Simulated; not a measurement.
Level of theory: DFT PBE, scalar-relativistic, plane waves, PAW. All cells share a 420 eV cutoff and Γ-centred k meshes spaced at most about 0.3 Å⁻¹ (about 0.25 or finer for metals, 2π included). No spin polarisation.

Temperature and zero-point effects are left out.

Two forms of Ba₃Mg₂ were relaxed alike.

A.

```xyz
5
Lattice="6.1310 0.0000 0.0000 -3.0655 5.3096 0.0000 0.0000 0.0000 7.5568" Properties=species:S:1:pos:R:3 pbc="T T T"
Ba    0.0000    0.0000    0.0000
Ba    0.0000    3.5397    4.9920
Ba    3.0655    1.7699    2.5648
Mg    0.0000    3.5397    1.0587
Mg    3.0655    1.7699    6.4981
```

B.

```xyz
5
Lattice="4.0347 2.3294 4.2273 -4.0347 2.3294 4.2273 0.0000 -4.6589 4.2273" Properties=species:S:1:pos:R:3 pbc="T T T"
Ba    0.0000   -2.3294    2.1137
Ba    2.0174    1.1647    2.1137
Ba   -2.0174    1.1647    2.1137
Mg    0.0000    0.0000    7.7820
Mg    0.0000    0.0000    4.8999
```

Question: Which form is favoured at zero pressure, and by what margin per atom?

Answer: A is lower, by 60 meV/atom. A has space group P-3m1 (No. 164), 49.2 Å³/atom and no gap on its mesh; B has space group R-3m (No. 166), 47.7 Å³/atom and no gap. Counting all near atoms (those within 1.25 times the shortest distance at each site; a plus sign parts nearer from farther groups; a slash parts the counts of unlike sites), A has Ba 11/6+6, Mg 11 and B has Ba 2+8, Mg 1. The lower one is the more open, so pressure narrows the difference. In A, Ba on a site of symmetry -3m has 6 Mg at 3.69 Å and 6 Ba at 4.37 Å; Ba on a site of symmetry 3m is surrounded by 1 Mg at 3.62 Å, 4 Mg at 3.85–3.93 Å and 6 Ba at 4.29–4.37 Å; around Mg lie 8 Ba at 3.62–3.93 Å and 3 Mg at 4.12 Å. In B, Ba is surrounded by 2 Mg at 3.63 Å, 4 Ba at 4.03 Å and 4 Mg at 4.28 Å; around Mg lie 1 Mg at 2.88 Å, 3 Ba at 3.63 Å and 6 Ba at 4.28 Å. Both come from invented guesses.

Cells relaxed within their symmetry can be saddle points.
